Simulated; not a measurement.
**SiMo₃ under strain: Coordination and ⁹⁷Mo quadrupole coupling**

Cell: an entry of the Crystallography Open Database (COD), relaxed with PBE at fixed cell and then changed (z compressed by 3 %, ions relaxed).

```cif
data_structure
_symmetry_space_group_name_H-M 'P 1'
_symmetry_Int_Tables_number 1
_cell_length_a 4.8930
_cell_length_b 4.8930
_cell_length_c 4.7462
_cell_angle_alpha 90.000
_cell_angle_beta 90.000
_cell_angle_gamma 90.000
_cell_volume 113.63
loop_
_atom_site_label
_atom_site_type_symbol
_atom_site_fract_x
_atom_site_fract_y
_atom_site_fract_z
_atom_site_occupancy
Si1 Si 0.00000 0.00000 0.00000 1
Si2 Si 0.50000 0.50000 0.50000 1
Mo3 Mo 0.24986 0.00000 0.50000 1
Mo4 Mo 0.50000 0.74986 0.00000 1
Mo5 Mo 0.75014 0.00000 0.50000 1
Mo6 Mo 0.50000 0.25014 0.00000 1
Mo7 Mo 0.00000 0.50000 0.75000 1
Mo8 Mo 0.00000 0.50000 0.25000 1
```

Atom numbers follow the list; atoms alike are taken as one site, whose name carries the number of the first.

Method: Kohn–Sham DFT, PBE, plane waves and PAW, scalar-relativistic, 420 eV cutoff, Γ-centred 10×10×10 k-points, Fermi–Dirac smearing 0.05 eV.

Q(⁹⁷Mo) = 255.0 mb.

Q: Order the Mo environments from the weakest to the strongest quadrupole coupling.
A. Mo7: 10 Mo at 2.37–2.98 Å, 4 Si at 2.72 Å
B. Mo3: 10 Mo at 2.45–2.98 Å, 4 Si at 2.67–2.74 Å

A: B (27.6 MHz, η = 0.62), A (40.3 MHz, η = 0.00).

An axis of threefold or higher order runs through Mo7, so V_zz lies along it and η is zero.

With no gap above 0.1 eV, as in a metal, the gradients can converge slowly in k. Without spin–orbit coupling (the program notes it for Mo) the gradients can shift by some per cent, and by up to a factor of two, as the program warns. At this changed cell the PBE pressure is 11 GPa.

Timing: the run behind this (8 atoms in its input) took 46 s (wall time) on one thread of Intel Xeon 6975P-C (Granite Rapids), with a peak memory of 0.94 GiB. Command: `dft run input.yaml --threads 1 --pin off --max-ram 3072MiB --backend cpu --events-out ev --progress --plain --runs-dir out`. The host was shared with other jobs. The program was a development build.
